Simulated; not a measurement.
The cell is an ordered 4-atom cell of AlGaAs2 on the zincblende lattice (P-4m2); cell and atoms were relaxed with r2SCAN. It is tetragonal, P-4m2 (No. 115); conventional cell a = 4.016 Å, c = 5.662 Å, 22.83 Å³ an atom. Al has 4 As at 2.45 Å; As has 2 Al at 2.45 Å and 2 Ga at 2.46 Å; Ga has 4 As at 2.46 Å.

```
CELL_PARAMETERS angstrom
4.01551 0.00000 0.00000
0.00000 4.01551 0.00000
0.00000 0.00000 5.66230
ATOMIC_POSITIONS crystal
Al 0.00000 0.00000 0.00000
As 0.00000 0.50000 0.24927
Ga 0.50000 0.50000 0.50000
As 0.50000 0.00000 0.75073
```

4 runs of the program on this cell differ in the functional (and in the settings that go with it). Levels are in eV from each run's valence top; v1 is the last filled band, c1 the first empty one.

Run A, mean stress 0.0 GPa (compression positive):

| point | v4 | v3 | v2 | v1 | c1 | c2 |
| --- | --- | --- | --- | --- | --- | --- |
| Γ | -2.49 | -0.03 | 0.00 | 0.00 | 1.55 | 1.85 |
| X | -3.14 | -3.14 | -1.12 | -1.06 | 3.30 | 3.62 |
| M | -2.47 | -2.47 | -2.47 | -2.46 | 1.80 | 1.80 |

Run B, mean stress +0.3 GPa (compression positive):

| point | v4 | v3 | v2 | v1 | c1 | c2 |
| --- | --- | --- | --- | --- | --- | --- |
| Γ | -2.69 | -0.02 | -0.02 | 0.00 | 2.55 | 2.80 |
| X | -3.39 | -3.38 | -1.23 | -1.13 | 4.44 | 4.65 |
| M | -2.65 | -2.64 | -2.64 | -2.63 | 2.73 | 2.73 |

Run C, mean stress +0.5 GPa (compression positive):

| point | v4 | v3 | v2 | v1 | c1 | c2 |
| --- | --- | --- | --- | --- | --- | --- |
| Γ | -2.63 | 0.00 | 0.00 | 0.00 | 1.94 | 2.15 |
| X | -3.31 | -3.30 | -1.19 | -1.09 | 3.77 | 3.98 |
| M | -2.60 | -2.59 | -2.59 | -2.58 | 2.10 | 2.10 |

Run D, mean stress +2.3 GPa (compression positive):

| point | v4 | v3 | v2 | v1 | c1 | c2 |
| --- | --- | --- | --- | --- | --- | --- |
| Γ | -2.40 | -0.03 | 0.00 | 0.00 | 1.07 | 1.53 |
| X | -3.07 | -3.06 | -1.08 | -1.02 | 2.92 | 3.18 |
| M | -2.39 | -2.38 | -2.38 | -2.37 | 1.48 | 1.48 |

Q: Match the runs to PBE, r2SCAN, HSE06, PBE0.

A: A is r2SCAN, B is PBE0, C is HSE06, D is PBE. In order of the gap: PBE 1.07, r2SCAN 1.47, HSE06 1.87, PBE0 2.49 eV. The stress vanishes for r2SCAN, which relaxed the cell.

Values at 0 K without nuclear motion; spin polarisation is off, and the phase may be a hypothetical one.

The runs are scalar-relativistic, without spin-orbit coupling.

The program warns that its thresholds are loose for a hybrid's stress.

The meshes of the hybrids are coarse, so their gaps aren't converged to the digits shown.

Wall times with 4 atoms in the input: PBE band structure, 7.9 s; r2SCAN single point, 9.5 s; PBE relaxation, 20 s; r2SCAN relaxation, 26 s; HSE06 single point, 78 s; PBE0 single point, 82 s. They ran on 2 threads (processor not recorded). The times give a sense of scale, and aren't a controlled comparison. The program was a development build.
